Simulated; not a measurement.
Theory: DFT PBE, scalar-relativistic, plane waves, PAW. All cells share a 420 eV cutoff and Γ-centred k meshes spaced at most about 0.3 Å⁻¹ (about 0.25 or finer for metals, 2π included). No spin polarisation.

Formation energies are uncorrected and refer to the elements' standard structures at the same level (N₂ as a molecule).

All energies are static (0 K, no zero-point motion). The comparison covers the computed candidates alone. Kohn–Sham gaps at this level usually fall short of measured ones.

A search for Y₂LuN₃ gave 4 distinct relaxed structures. Coordination counts N atoms around Lu and Y (those within 1.25 times the shortest such distance or 1.15 times the sum of covalent radii, 1.27 where that leaves under three; a plus sign parts nearer from farther groups; the shortest distance is added where it exceeds 1.18 times the sum of covalent radii; a slash parts the counts of unlike sites). Cells relaxed within their symmetry can be saddle points.

Task: What is the best candidate for Y₂LuN₃?

Result: The one with Y and Lu ordered on rock salt sites, space group P-3m1 (No. 164), reached from: Mg2ZnO3 type (P-3m1). It has a = 3.435 Å, c = 8.416 Å, 14.3 Å³/atom, a gap of 0.11 eV on the mesh. Y is surrounded by 6 N at 2.44 Å, 3 Lu at 3.42 Å and 9 Y at 3.44–3.47 Å; around Lu lie 6 N at 2.41 Å, 6 Y at 3.42 Å and 6 Lu at 3.44 Å; N on a site of symmetry 3m has 3 Lu at 2.41 Å and 3 Y at 2.44 Å; N on a site of symmetry -3m has 6 Y at 2.44 Å. Its energy over the elements is −1.712 eV/atom. A negative formation energy is needed for stability but isn't enough: competing phases decide. An observed structure of this formula, if there is one, may be missing.

```cif
data_structure
_symmetry_space_group_name_H-M 'P 1'
_symmetry_Int_Tables_number 1
_cell_length_a 3.4352
_cell_length_b 3.4352
_cell_length_c 8.4162
_cell_angle_alpha 90.000
_cell_angle_beta 90.000
_cell_angle_gamma 120.000
_cell_volume 86.01
loop_
_atom_site_label
_atom_site_type_symbol
_atom_site_fract_x
_atom_site_fract_y
_atom_site_fract_z
_atom_site_occupancy
Y1 Y 0.33333 0.66667 0.66903 1
Y2 Y 0.66667 0.33333 0.33097 1
Lu1 Lu 0.00000 0.00000 0.00000 1
N1 N 0.33333 0.66667 0.16173 1
N2 N 0.66667 0.33333 0.83827 1
N3 N 0.00000 0.00000 0.50000 1
```

Task: How much higher is the P4mm structure with 18.2 Å³/atom and coordination Y 1/4, Lu 8 (reached from: random cell)?

Result: 1.41 eV/atom. It has no gap on its mesh.

Task: How much higher is the Pmmm structure with 28.4 Å³/atom and coordination Y 2/4 from 3.8 Å, Lu 4+4 from 3.6 Å (reached from: random cell)?

Result: 2.53 eV/atom. It has no gap on its mesh. It holds N–N pairs as short as in free N₂ molecules (shortest 1.11 Å).
